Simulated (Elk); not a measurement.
## Band table of a virtual crystal with nuclear charges 56.00, 15.90

```
cell (Å)
  0.0000 2.9385 2.9385
  2.9385 0.0000 2.9385
  2.9385 2.9385 0.0000
atom  nuclear charge  fractional position
  1  56.00  0.0000 0.0000 0.0000
  2  15.90  0.5000 0.5000 0.5000
```

This is a prototype cell at a chosen volume, and whether it is the ground state is a separate question.

Computed with Elk 11.2.3 (with local patches); functional PBE, scalar-relativistic. Settings: a Γ-centred 9×9×9 k mesh, Fermi–Dirac smearing of 0.054 eV, R·Kmax = 7.5, lmax = 8, sphere radii Ba 2.40, Z=15.90 2.40 bohr, no spin polarisation. Methods: all-electron APW+lo with Dirac cores.

This run: nuclear charges 56 and 15.9.

Fractional nuclear charges stand for the mean of neighbouring elements (virtual-crystal approximation).

Spin–orbit coupling is left out of the bands (the Dirac cores keep it), which matters for the heavy atoms. Elk's basis wasn't converged run by run.

Path points, in fractions of the reciprocal vectors: Γ (0.000, 0.000, 0.000), X (0.500, 0.000, 0.500), U (0.625, 0.250, 0.625), K (0.375, 0.375, 0.750), L (0.500, 0.500, 0.500), W (0.500, 0.250, 0.750). The distance column jumps between branches of the path. Levels in eV from the Fermi level; bands 7 to 19, counted from the lowest band of the run. The gap is zero.

```
# k(1/Å) point b7 b8 b9 b10 b11 b12 b13 b14 b15 b16 b17 b18 b19
0.000 Γ -10.57 -10.41 -10.41 -10.41 -0.06 -0.06 -0.06 3.69 3.69 3.69 4.89 4.89 5.06
0.153 - -11.09 -10.43 -10.43 -9.86 -0.50 -0.09 -0.09 3.48 3.92 3.92 4.94 5.06 5.67
0.305 - -11.56 -10.50 -10.50 -9.34 -1.26 -0.14 -0.14 3.02 4.57 4.57 5.10 5.28 7.25
0.458 - -11.87 -10.60 -10.60 -9.10 -1.69 -0.15 -0.15 2.51 5.35 5.54 5.54 5.64 9.10
0.611 - -12.00 -10.70 -10.70 -9.28 -1.53 -0.10 -0.10 2.06 5.67 6.12 6.69 6.69 9.90
0.764 - -11.94 -10.79 -10.79 -9.77 -0.93 -0.02 -0.02 1.72 6.01 6.71 7.86 7.86 9.80
0.916 - -11.74 -10.85 -10.85 -10.33 -0.24 0.06 0.06 1.51 6.29 7.37 8.67 8.67 9.10
1.069 X -11.57 -10.87 -10.87 -10.62 0.07 0.09 0.09 1.44 6.40 7.81 8.71 8.85 8.85
1.195 - -11.55 -11.24 -10.86 -10.24 -0.11 -0.04 0.05 1.66 6.64 8.00 8.00 8.56 8.94
1.321 - -11.67 -11.49 -10.81 -9.76 -0.55 -0.36 -0.02 2.20 7.19 7.29 7.99 8.25 8.90
1.447 U -12.03 -11.39 -10.73 -9.31 -1.07 -0.76 -0.11 2.98 6.41 7.33 7.92 8.19 9.52
2.102 K -12.03 -11.39 -10.73 -9.31 -1.07 -0.76 -0.11 2.98 6.41 7.33 7.92 8.19 9.52
2.244 - -12.32 -11.24 -10.64 -8.88 -1.60 -1.16 -0.22 4.09 5.61 6.57 7.38 9.29 9.83
2.385 - -12.47 -11.07 -10.54 -8.59 -1.96 -1.43 -0.31 4.91 5.36 5.86 6.88 8.97 10.04
2.527 - -12.46 -10.90 -10.46 -8.49 -2.08 -1.52 -0.35 4.35 5.22 6.08 6.99 7.73 9.75
2.669 - -12.30 -10.73 -10.41 -8.60 -1.90 -1.40 -0.32 3.93 4.68 5.75 6.40 7.87 8.61
2.811 - -12.00 -10.60 -10.39 -8.91 -1.46 -1.10 -0.25 3.69 4.25 5.30 5.41 7.31 7.34
2.952 - -11.58 -10.49 -10.40 -9.37 -0.88 -0.67 -0.16 3.61 3.94 4.44 5.15 6.11 6.26
3.094 - -11.06 -10.43 -10.40 -9.91 -0.31 -0.25 -0.09 3.65 3.75 3.89 4.98 5.23 5.38
3.236 Γ -10.57 -10.41 -10.41 -10.41 -0.06 -0.06 -0.06 3.69 3.69 3.69 4.89 4.89 5.06
3.390 - -11.12 -10.41 -10.41 -9.86 -0.30 -0.22 -0.22 3.69 3.82 3.82 5.18 5.18 5.38
3.544 - -11.70 -10.43 -10.43 -9.28 -0.86 -0.59 -0.59 3.76 4.19 4.19 5.95 5.95 6.17
3.699 - -12.20 -10.44 -10.44 -8.76 -1.48 -1.01 -1.01 4.01 4.79 4.79 7.02 7.02 7.12
3.853 - -12.58 -10.46 -10.46 -8.36 -2.03 -1.36 -1.36 4.50 5.58 5.58 7.62 8.21 8.21
4.007 - -12.83 -10.47 -10.47 -8.09 -2.39 -1.58 -1.58 5.22 6.51 6.51 7.15 8.71 8.71
4.162 L -12.91 -10.48 -10.48 -8.00 -2.52 -1.66 -1.66 5.91 6.45 7.24 7.24 8.04 8.04
4.288 - -12.87 -10.54 -10.49 -8.09 -2.42 -1.61 -1.55 5.66 6.20 7.17 7.37 8.32 8.40
4.414 - -12.75 -10.69 -10.55 -8.33 -2.17 -1.43 -1.25 5.19 5.63 7.29 7.63 8.89 8.92
4.540 - -12.56 -10.88 -10.66 -8.62 -1.91 -1.10 -0.87 4.76 5.06 7.57 7.92 8.79 9.04
4.666 - -12.31 -11.07 -10.85 -8.88 -1.73 -0.66 -0.51 4.45 4.60 7.90 7.93 8.42 9.07
4.792 - -12.05 -11.20 -11.09 -9.04 -1.62 -0.30 -0.25 4.27 4.31 7.65 7.93 8.58 9.45
4.918 W -11.89 -11.24 -11.24 -9.09 -1.58 -0.16 -0.16 4.22 4.22 7.54 7.82 8.92 9.68
5.051 - -11.82 -11.37 -11.10 -9.25 -1.36 -0.17 -0.10 3.18 5.39 7.33 8.06 8.91 9.55
5.185 - -11.59 -11.48 -10.98 -9.67 -0.80 -0.11 -0.02 2.31 6.62 7.01 8.35 8.89 9.16
5.319 - -11.55 -11.24 -10.90 -10.19 -0.19 0.01 0.05 1.69 6.63 7.81 8.05 8.86 8.94
5.452 X -11.57 -10.87 -10.87 -10.62 0.07 0.09 0.09 1.44 6.40 7.81 8.71 8.85 8.85
```

The Elk run behind this (2 atoms in its input) took 20 s of wall time on one thread of Arm Neoverse V2. Command: `OMP_NUM_THREADS=1 elk`. The host was shared with other jobs.
